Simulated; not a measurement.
These are results of DFT PBE, scalar-relativistic, plane waves, PAW, not measurements. Settings: cutoff 420 eV, Γ-centred meshes spaced at most about 0.3 Å⁻¹, and about 0.25 Å⁻¹ or finer for metals (2π included), Gaussian smearing. Spin is collinear in cells that carry moments; the others ran without spin or lost their moments.

Temperature and zero-point effects are left out.

Compare these two cells of TeW, each relaxed at this level.

A. (no moments) Space group F-43m (No. 216), cubic, a = 6.099 Å. Te is surrounded by 4 W at 2.64 Å; around W lie 4 Te at 2.64 Å.

B. (parallel moments up to 0.9 μB) Space group F-43m (No. 216), cubic, a = 6.124 Å. Te has 4 W at 2.65 Å; W is surrounded by 4 Te at 2.65 Å.

Question: Which magnetic state is lower, and by how much?

Answer: B is lower, by 58 meV/atom. The two are one arrangement of atoms in two magnetic states, so this is the energy between those states, with the strain that each brings. A has the zinc blende type, space group F-43m (No. 216), 28.4 Å³/atom and no gap on its mesh; B has the zinc blende type, space group F-43m (No. 216), 28.7 Å³/atom and no gap. Even the lower one lies +1.45 eV/atom against the reference forms of the elements (uncorrected), so neither is stable at this level. Both come from invented guesses. The lowest form computed isn't among them: it has space group P6_3/m (No. 176), 30.1 Å³/atom and lies 1.49 eV/atom below the best shown.

Spin–orbit coupling, which can matter for Te and W, is left out. The magnetic state reached may not be the lowest.
